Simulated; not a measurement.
Here is an unrelaxed guess for CoSi₈Ni₃.

```
Co Si Ni
1.0
     3.85608    0.00000    0.00000
     0.00000    3.85608    0.00000
     0.00000    0.00000   10.90664
Co Si Ni
1 8 3
Direct
  0.00000 0.00000 0.00000
  0.50000 0.00000 0.12500
  0.00000 0.50000 0.37500
  0.50000 0.00000 0.62500
  0.00000 0.50000 0.87500
  0.50000 0.00000 0.37500
  0.00000 0.50000 0.62500
  0.50000 0.00000 0.87500
  0.00000 0.50000 0.12500
  0.50000 0.50000 0.25000
  0.00000 0.00000 0.50000
  0.50000 0.50000 0.75000
```

The calculation used DFT PBE, scalar-relativistic, plane waves, PAW. Plane waves to 420 eV, a k mesh through Γ of 4×4×2 on the computed 12-atom cell and Gaussian smearing (0.10 eV); collinear spin from starting moments 3.0 0.0 0.0 0.0 0.0 0.0 0.0 0.0 0.0 2.0 2.0 2.0 μB.

The zero of energy is the elements' standard structures at the same level; no fitted shifts are applied.

Task: How far from equilibrium is it?

Result: The pressure is -2.2 GPa (the mean over three directions, positive in compression), the largest force is 0.52 eV/Å, and the energy is −0.39 eV/atom against the elements. The shortest distance is 2.36 Å.

Task: Is it a good guess?

Result: A good one: relaxing gains under 0.1 eV/atom (the start's value is from the coarse mesh, so the gain is rough) in 8 ionic steps and ends at −0.41 eV/atom on the finer mesh. The symmetry stays P4/mmm (No. 123). The volume per atom shrinks by 2.4 %, from 13.5 to 13.2 Å³. The shortest distance goes from 2.36 Å (Co–Si and Si–Ni) to 2.32 Å (Co–Si). Conventional cell: a = 3.837 Å, c = 10.753 Å. Co has 8 Si at 2.32 Å; around Si on its first site lie 2 Co at 2.32 Å, 2 Ni at 2.37 Å and 6 Si at 2.63–2.71 Å; Ni on a site of symmetry 4mm has 8 Si at 2.33–2.37 Å; 2 more sites not described.

The last run used a 10×10×4 mesh (in the run's order of axes) for its 12-atom cell and Gaussian smearing of 0.10 eV. Trial moments died out on the coarse mesh, so the last step has no spin; another magnetic start might hold. The relaxation can't lower the symmetry of the start, and the grade says only how near the guess is to its own end. Symmetry constrained the relaxation, so the result can be a saddle point.

Wall-clock times with 12 atoms in the input, where recorded: PBE single point, 89 s; PBE cell relaxation (2 runs), 4.8 to 7 min each. They ran on one thread of Intel Xeon at 2.5 GHz (Skylake/Cascade Lake). Launch command: `dft run input.yaml --threads 1 --pin off --max-ram 2560MiB --backend cpu --events-out ev --progress --plain --runs-dir out`. Each time covers all that its run computed. The hosts were shared, and the program was a development build.
